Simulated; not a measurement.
# Boron, omega (AlB2-type) under revPBE: structure, energy and stiffness, part 2 of 2

What does revPBE give for boron in the omega (AlB2-type) structure? We relax it, solve it on a dense k-mesh, then scale the cell to 7 volumes from 88 to 112 % of the relaxed one and try a fit of the equation of state. Spin polarisation is left out. The k-meshes are 11×11×15 for the relaxation; 17×17×15 for the dense run; 14×14×12 for the volumes.

DFT, revPBE, plane waves (420 eV) with PAW, scalar-relativistic. The steps go on from the part before.

**3. Single point on a dense mesh**

input.yaml reads:

```yaml
crystal:
  lattice:
    - [2.8751497301, 0.0, 0.0]
    - [-1.4375748651, 2.489952706, 0.0]
    - [0.0, 0.0, 2.8393400128]
  atoms:
    - { symbol: B, position: [0.0, 1.0, 0.0] }
    - { symbol: B, position: [0.3333333333, 0.6666666667, 0.5] }
    - { symbol: B, position: [0.6666666667, 0.3333333333, 0.5] }
hamiltonian:
  xc: revpbe
  pseudopotentials:
    kind: paw
    paw:
      B: "pseudopotentials/B.paw"
basis:
  ecutwfc: 420
  fft_grid_basis: typed
kpoints:
  mp_grid: { grid: [17, 17, 15], shift: [0, 0, 0] }
magnetization:
  spin_polarized: false
scf:
  occupations: { method: fermi_dirac, width: 0.1 }
```

Started as:

```sh
$ dft run input.yaml --threads 2 --pin off --max-ram 5120MiB --backend cpu --events-out ev --progress --plain --runs-dir out
```

Log, shortened:

```text
Warning: RAYON_NUM_THREADS=2 ignored (pool sized by the plan → 2); use --threads N
[...]
Pseudopotentials: kind: paw
Pseudopotential: B, paw, valence charge 3, recommended cutoff 420 eV (normal), <dir>
Functional definition: revPBE
[...]
Crystal: 3 atoms, lattice volume = 20.327 Å³
Basis set: ecut = 420 eV, 405 PW (Γ)
Bands: 9, of which v1, the nominal top of the filled ones, is band 5 counted from 1 (4 counted from 0)
Symmetry: 24 space group operations
Space group: P6/mmm (ITA 191), of the structure as read, at distance tolerance 2.7e-5 Å
k-points: 264 of 4335
[...]
SCF iter   1: F=—  HF=-467.096879 eV  |F-HF|=—  |Δ(HF+E_count)|=         —  Δρ=7.05e-3  dr2=5.49e-3  ethr=1.77e-3  ⟨swp⟩=4.7  Hψ=14553  notcnv=0
[...]
SCF iter   6: F=-467.097312 eV  HF=-467.097312 eV  |F-HF|=2.18e-11  |Δ(HF+E_count)|=   1.95e-9  Δρ=8.52e-7  dr2=8.18e-11  ethr=5.91e-11  ⟨swp⟩=1.0  Hψ=6961  notcnv=0
[...]
SCF converged after 6 iterations
Free energy (F): -467.097312 eV
[...]
E sigma→0 (E₀):  -467.090036 eV
Entropy (-TS):   -0.014552 eV (-4.851 meV/atom)
Fermi energy:    11.462400 eV
[...]
```

It took 1.1 s on 2 threads of Arm Neoverse V2, shared host; peak memory 0.3 GiB.

**4. Volume × 0.88**

input.yaml, as its differences from that of step 3:

```diff
@@ -2,5 +2,5 @@
   lattice:
-    - [2.8751497301, 0.0, 0.0]
-    - [-1.4375748651, 2.489952706, 0.0]
-    - [0.0, 0.0, 2.8393400128]
+    - [2.7552099018, 0.0, 0.0]
+    - [-1.3776049509, 2.3860817677, 0.0]
+    - [0.0, 0.0, 2.7208940237]
   atoms:
@@ -19,3 +19,3 @@
 kpoints:
-  mp_grid: { grid: [17, 17, 15], shift: [0, 0, 0] }
+  mp_grid: { grid: [14, 14, 12], shift: [0, 0, 0] }
 magnetization:
@@ -24 +24,4 @@
   occupations: { method: fermi_dirac, width: 0.1 }
+  lower_state_search: "off"
+output:
+  stress: true
```

Started as:

```sh
$ dft run input.yaml --threads 2 --pin off --max-ram 5120MiB --backend cpu --events-out ev --progress --plain --runs-dir out
```

Log, shortened:

```text
Warning: RAYON_NUM_THREADS=2 ignored (pool sized by the plan → 2); use --threads N
[...]
[... 3 set-up lines as earlier in the session ...]
[...]
Crystal: 3 atoms, lattice volume = 17.888 Å³
Basis set: ecut = 420 eV, 339 PW (Γ)
Bands: 9, of which v1, the nominal top of the filled ones, is band 5 counted from 1 (4 counted from 0)
[... 1 set-up line as earlier in the session ...]
Space group: P6/mmm (ITA 191), of the structure as read, at distance tolerance 2.6e-5 Å
k-points: 168 of 2352
[...]
SCF iter   1: F=—  HF=-466.852310 eV  |F-HF|=—  |Δ(HF+E_count)|=         —  Δρ=7.84e-3  dr2=4.21e-3  ethr=1.77e-3  ⟨swp⟩=4.5  Hψ=9335  notcnv=0
[...]
SCF iter   6: F=-466.853533 eV  HF=-466.853533 eV  |F-HF|=4.42e-11  |Δ(HF+E_count)|=  8.72e-10  Δρ=1.61e-6  dr2=2.36e-10  ethr=8.90e-11  ⟨swp⟩=1.9  Hψ=4414  notcnv=0
[...]
SCF converged after 6 iterations
Free energy (F): -466.853533 eV
[...]
E sigma→0 (E₀):  -466.847550 eV
Entropy (-TS):   -0.011966 eV (-3.989 meV/atom)
Fermi energy:    13.317231 eV
[...]
--- Stress (GPa, compression-positive) ---
       42.618313      -0.000000       0.000000
       -0.000000      42.618313       0.000000
        0.000000       0.000000      22.213940
  P = ⅓ Tr σ = 35.8169 GPa (358.169 kbar)
```

Run time: 0.75 s. Hardware: 2 threads of Arm Neoverse V2, shared host; peak memory 0.28 GiB.

**5. Volume × 0.92**

input.yaml, as its differences from that of step 4:

```diff
@@ -2,5 +2,5 @@
   lattice:
-    - [2.7552099018, 0.0, 0.0]
-    - [-1.3776049509, 2.3860817677, 0.0]
-    - [0.0, 0.0, 2.7208940237]
+    - [2.7963385012, 0.0, 0.0]
+    - [-1.3981692506, 2.4217001796, 0.0]
+    - [0.0, 0.0, 2.7615103703]
   atoms:
```

Started as:

```sh
$ dft run input.yaml --threads 2 --pin off --max-ram 5120MiB --backend cpu --events-out ev --progress --plain --runs-dir out
```

Log, shortened:

```text
Warning: RAYON_NUM_THREADS=2 ignored (pool sized by the plan → 2); use --threads N
[...]
[... 3 set-up lines as earlier in the session ...]
[...]
Crystal: 3 atoms, lattice volume = 18.701 Å³
Basis set: ecut = 420 eV, 393 PW (Γ)
Bands: 9, of which v1, the nominal top of the filled ones, is band 5 counted from 1 (4 counted from 0)
[... 2 set-up lines as earlier in the session ...]
k-points: 168 of 2352
[...]
SCF iter   1: F=—  HF=-466.996579 eV  |F-HF|=—  |Δ(HF+E_count)|=         —  Δρ=7.18e-3  dr2=3.31e-3  ethr=1.77e-3  ⟨swp⟩=4.6  Hψ=9315  notcnv=0
[...]
SCF iter   6: F=-466.997911 eV  HF=-466.997911 eV  |F-HF|=1.05e-10  |Δ(HF+E_count)|=  3.58e-10  Δρ=1.09e-6  dr2=2.04e-10  ethr=3.10e-11  ⟨swp⟩=1.1  Hψ=4439  notcnv=0
[...]
SCF converged after 6 iterations
Free energy (F): -466.997911 eV
[...]
E sigma→0 (E₀):  -466.991764 eV
Entropy (-TS):   -0.012295 eV (-4.098 meV/atom)
Fermi energy:    12.640083 eV
[...]
--- Stress (GPa, compression-positive) ---
       25.818660       0.000000       0.000000
        0.000000      25.818660       0.000000
        0.000000       0.000000      12.994891
  P = ⅓ Tr σ = 21.5441 GPa (215.441 kbar)
```

It took 0.79 s on 2 threads of Arm Neoverse V2, shared host; peak memory 0.28 GiB.

**6. Volume × 0.96**

input.yaml, as its differences from that of step 5:

```diff
@@ -2,5 +2,5 @@
   lattice:
-    - [2.7963385012, 0.0, 0.0]
-    - [-1.3981692506, 2.4217001796, 0.0]
-    - [0.0, 0.0, 2.7615103703]
+    - [2.836291592, 0.0, 0.0]
+    - [-1.418145796, 2.4563005712, 0.0]
+    - [0.0, 0.0, 2.8009658491]
   atoms:
```

Started as:

```sh
$ dft run input.yaml --threads 2 --pin off --max-ram 5120MiB --backend cpu --events-out ev --progress --plain --runs-dir out
```

Log, shortened:

```text
Warning: RAYON_NUM_THREADS=2 ignored (pool sized by the plan → 2); use --threads N
[...]
[... 3 set-up lines as earlier in the session ...]
[...]
Crystal: 3 atoms, lattice volume = 19.514 Å³
Basis set: ecut = 420 eV, 405 PW (Γ)
Bands: 9, of which v1, the nominal top of the filled ones, is band 5 counted from 1 (4 counted from 0)
[... 2 set-up lines as earlier in the session ...]
k-points: 168 of 2352
[...]
SCF iter   1: F=—  HF=-467.075509 eV  |F-HF|=—  |Δ(HF+E_count)|=         —  Δρ=6.97e-3  dr2=4.15e-3  ethr=1.77e-3  ⟨swp⟩=4.6  Hψ=9243  notcnv=0
[...]
SCF iter   6: F=-467.076389 eV  HF=-467.076389 eV  |F-HF|=6.37e-12  |Δ(HF+E_count)|=   1.54e-9  Δρ=9.20e-7  dr2=1.08e-10  ethr=5.55e-11  ⟨swp⟩=1.1  Hψ=4453  notcnv=0
[...]
SCF converged after 6 iterations
Free energy (F): -467.076389 eV
[...]
E sigma→0 (E₀):  -467.070035 eV
Entropy (-TS):   -0.012708 eV (-4.236 meV/atom)
Fermi energy:    12.012039 eV
[...]
--- Stress (GPa, compression-positive) ---
       11.899294      -0.000000       0.000000
       -0.000000      11.899294       0.000000
        0.000000       0.000000       5.484660
  P = ⅓ Tr σ = 9.7611 GPa (97.611 kbar)
```

Wall time 0.82 s (2 threads of Arm Neoverse V2, shared host); peak memory 0.29 GiB.

**7. Volume × 1.0**

input.yaml, as its differences from that of step 6:

```diff
@@ -2,5 +2,5 @@
   lattice:
-    - [2.836291592, 0.0, 0.0]
-    - [-1.418145796, 2.4563005712, 0.0]
-    - [0.0, 0.0, 2.8009658491]
+    - [2.8751497301, 0.0, 0.0]
+    - [-1.4375748651, 2.489952706, 0.0]
+    - [0.0, 0.0, 2.8393400128]
   atoms:
```

Started as:

```sh
$ dft run input.yaml --threads 2 --pin off --max-ram 5120MiB --backend cpu --events-out ev --progress --plain --runs-dir out
```

Log, shortened:

```text
Warning: RAYON_NUM_THREADS=2 ignored (pool sized by the plan → 2); use --threads N
[...]
[... 3 set-up lines as earlier in the session ...]
[...]
Crystal: 3 atoms, lattice volume = 20.327 Å³
Basis set: ecut = 420 eV, 405 PW (Γ)
Bands: 9, of which v1, the nominal top of the filled ones, is band 5 counted from 1 (4 counted from 0)
[... 2 set-up lines as earlier in the session ...]
k-points: 168 of 2352
[...]
SCF iter   1: F=—  HF=-467.099994 eV  |F-HF|=—  |Δ(HF+E_count)|=         —  Δρ=6.78e-3  dr2=5.04e-3  ethr=1.77e-3  ⟨swp⟩=4.6  Hψ=9237  notcnv=0
[...]
SCF iter   6: F=-467.100429 eV  HF=-467.100429 eV  |F-HF|=1.25e-11  |Δ(HF+E_count)|=   1.75e-9  Δρ=8.56e-7  dr2=8.89e-11  ethr=5.66e-11  ⟨swp⟩=1.1  Hψ=4464  notcnv=0
[...]
SCF converged after 6 iterations
Free energy (F): -467.100429 eV
[...]
E sigma→0 (E₀):  -467.093839 eV
Entropy (-TS):   -0.013180 eV (-4.393 meV/atom)
Fermi energy:    11.427462 eV
[...]
--- Stress (GPa, compression-positive) ---
        0.345081       0.000000       0.000000
        0.000000       0.345081       0.000000
        0.000000       0.000000      -0.631753
  P = ⅓ Tr σ = 0.0195 GPa (0.195 kbar)
```

Wall time 0.83 s (2 threads of Arm Neoverse V2, shared host); peak memory 0.29 GiB.

**8. Volume × 1.04**

input.yaml, as its differences from that of step 7:

```diff
@@ -2,5 +2,5 @@
   lattice:
-    - [2.8751497301, 0.0, 0.0]
-    - [-1.4375748651, 2.489952706, 0.0]
-    - [0.0, 0.0, 2.8393400128]
+    - [2.9129849864, 0.0, 0.0]
+    - [-1.4564924932, 2.5227189991, 0.0]
+    - [0.0, 0.0, 2.8767040346]
   atoms:
```

Started as:

```sh
$ dft run input.yaml --threads 2 --pin off --max-ram 5120MiB --backend cpu --events-out ev --progress --plain --runs-dir out
```

Log, shortened:

```text
Warning: RAYON_NUM_THREADS=2 ignored (pool sized by the plan → 2); use --threads N
[...]
[... 3 set-up lines as earlier in the session ...]
[...]
Crystal: 3 atoms, lattice volume = 21.140 Å³
Basis set: ecut = 420 eV, 405 PW (Γ)
Bands: 9, of which v1, the nominal top of the filled ones, is band 5 counted from 1 (4 counted from 0)
[... 1 set-up line as earlier in the session ...]
Space group: P6/mmm (ITA 191), of the structure as read, at distance tolerance 2.8e-5 Å
k-points: 168 of 2352
[...]
SCF iter   1: F=—  HF=-467.079330 eV  |F-HF|=—  |Δ(HF+E_count)|=         —  Δρ=6.55e-3  dr2=5.59e-3  ethr=1.77e-3  ⟨swp⟩=4.6  Hψ=9241  notcnv=0
[...]
SCF iter   6: F=-467.079448 eV  HF=-467.079448 eV  |F-HF|=1.31e-11  |Δ(HF+E_count)|=   2.01e-9  Δρ=9.01e-7  dr2=1.05e-10  ethr=6.16e-11  ⟨swp⟩=1.2  Hψ=4468  notcnv=0
[...]
SCF converged after 6 iterations
Free energy (F): -467.079448 eV
[...]
E sigma→0 (E₀):  -467.072607 eV
Entropy (-TS):   -0.013683 eV (-4.561 meV/atom)
Fermi energy:    10.881483 eV
[...]
--- Stress (GPa, compression-positive) ---
       -9.251732      -0.000000       0.000000
       -0.000000      -9.251732       0.000000
        0.000000       0.000000      -5.600664
  P = ⅓ Tr σ = -8.0347 GPa (-80.347 kbar)
```

It took 0.84 s on 2 threads of Arm Neoverse V2, shared host; peak memory 0.29 GiB.

**9. Volume × 1.08**

input.yaml, as its differences from that of step 8:

```diff
@@ -2,5 +2,5 @@
   lattice:
-    - [2.9129849864, 0.0, 0.0]
-    - [-1.4564924932, 2.5227189991, 0.0]
-    - [0.0, 0.0, 2.8767040346]
+    - [2.9498621289, 0.0, 0.0]
+    - [-1.4749310645, 2.5546555413, 0.0]
+    - [0.0, 0.0, 2.9131218758]
   atoms:
```

Started as:

```sh
$ dft run input.yaml --threads 2 --pin off --max-ram 5120MiB --backend cpu --events-out ev --progress --plain --runs-dir out
```

Log, shortened:

```text
Warning: RAYON_NUM_THREADS=2 ignored (pool sized by the plan → 2); use --threads N
[...]
[... 3 set-up lines as earlier in the session ...]
[...]
Crystal: 3 atoms, lattice volume = 21.953 Å³
Basis set: ecut = 420 eV, 405 PW (Γ)
Bands: 9, of which v1, the nominal top of the filled ones, is band 5 counted from 1 (4 counted from 0)
[... 2 set-up lines as earlier in the session ...]
k-points: 168 of 2352
[...]
SCF iter   1: F=—  HF=-467.021362 eV  |F-HF|=—  |Δ(HF+E_count)|=         —  Δρ=6.29e-3  dr2=5.87e-3  ethr=1.77e-3  ⟨swp⟩=4.7  Hψ=9221  notcnv=0
[...]
SCF iter   6: F=-467.021254 eV  HF=-467.021254 eV  |F-HF|=1.49e-11  |Δ(HF+E_count)|=  7.38e-10  Δρ=9.75e-7  dr2=1.50e-10  ethr=6.03e-11  ⟨swp⟩=1.1  Hψ=4472  notcnv=0
[...]
SCF converged after 6 iterations
Free energy (F): -467.021254 eV
[...]
E sigma→0 (E₀):  -467.014154 eV
Entropy (-TS):   -0.014200 eV (-4.733 meV/atom)
Fermi energy:    10.369822 eV
[...]
--- Stress (GPa, compression-positive) ---
      -17.214104       0.000000       0.000000
        0.000000     -17.214104       0.000000
        0.000000       0.000000      -9.619960
  P = ⅓ Tr σ = -14.6827 GPa (-146.827 kbar)
```

Run time: 0.85 s. Hardware: 2 threads of Arm Neoverse V2, shared host; peak memory 0.29 GiB.

**10. Volume × 1.12**

input.yaml, as its differences from that of step 9:

```diff
@@ -2,5 +2,5 @@
   lattice:
-    - [2.9498621289, 0.0, 0.0]
-    - [-1.4749310645, 2.5546555413, 0.0]
-    - [0.0, 0.0, 2.9131218758]
+    - [2.9858396031, 0.0, 0.0]
+    - [-1.4929198015, 2.5858129479, 0.0]
+    - [0.0, 0.0, 2.9486512539]
   atoms:
```

Started as:

```sh
$ dft run input.yaml --threads 2 --pin off --max-ram 5120MiB --backend cpu --events-out ev --progress --plain --runs-dir out
```

Log, shortened:

```text
Warning: RAYON_NUM_THREADS=2 ignored (pool sized by the plan → 2); use --threads N
[...]
[... 3 set-up lines as earlier in the session ...]
[...]
Crystal: 3 atoms, lattice volume = 22.766 Å³
Basis set: ecut = 420 eV, 405 PW (Γ)
Bands: 9, of which v1, the nominal top of the filled ones, is band 5 counted from 1 (4 counted from 0)
[... 2 set-up lines as earlier in the session ...]
k-points: 168 of 2352
[...]
SCF iter   1: F=—  HF=-466.932691 eV  |F-HF|=—  |Δ(HF+E_count)|=         —  Δρ=6.02e-3  dr2=5.91e-3  ethr=1.77e-3  ⟨swp⟩=4.8  Hψ=9219  notcnv=0
[...]
SCF iter   6: F=-466.932428 eV  HF=-466.932428 eV  |F-HF|=6.70e-11  |Δ(HF+E_count)|=  2.09e-10  Δρ=1.08e-6  dr2=2.26e-10  ethr=6.54e-11  ⟨swp⟩=1.1  Hψ=4471  notcnv=0
[...]
SCF converged after 6 iterations
Free energy (F): -466.932428 eV
[...]
E sigma→0 (E₀):  -466.925082 eV
Entropy (-TS):   -0.014693 eV (-4.898 meV/atom)
Fermi energy:    9.889029 eV
[...]
--- Stress (GPa, compression-positive) ---
      -23.801978       0.000000       0.000000
        0.000000     -23.801978       0.000000
        0.000000       0.000000     -12.856662
  P = ⅓ Tr σ = -20.1535 GPa (-201.535 kbar)
```

It took 0.86 s on 2 threads of Arm Neoverse V2, shared host; peak memory 0.29 GiB.

**11. The equation of state**

All volumes keep the relaxed shape and fractional coordinates.

```
V (Å³/atom)  E − E₀ (meV/atom)  P from the stress (GPa)  P from the fit (GPa)
      5.963               82.1                    35.82                 35.84
      6.234               34.0                    21.54                 21.50
      6.505                7.9                     9.76                  9.70
      6.776                0.0                     0.02                 -0.03
      7.047                7.1                    -8.03                 -8.07
      7.318               26.5                   -14.68                -14.73
      7.589               56.2                   -20.15                -20.24
```

Fit (Birch-Murnaghan, third order): V₀ = 6.775 Å³/atom, B₀ = 221 GPa, B₀′ = 3.8, largest residual 0.02 meV/atom.

**12. Results**

This closing draws on all 2 parts.

| quantity | value |
| --- | --- |
| space group (spins left aside) | P6/mmm (No. 191) |
| conventional cell | a = 2.875 Å, c = 2.839 Å (c/a = 0.988) |
| volume | 6.776 Å³/atom |
| shortest distance | 1.660 Å |
| gap on the mesh | none (levels filled in part) |
| relative to alpha-rhombohedral (B12) | +1015 meV/atom |
| V₀, B₀, B₀′ | 6.775 Å³/atom, 221 GPa, 3.8 |

The relaxation enlarged the cell by 3.4 % in volume. It lies 1015 meV/atom above the element's reference form at the same level (alpha-rhombohedral (B12), from a run of its own). Levels at the Fermi energy are filled in part, as in a metal. B₀ comes out at 221 GPa; letting shape and positions relax at each volume could only lower it. Relaxation kept the symmetry; phonons were not checked.
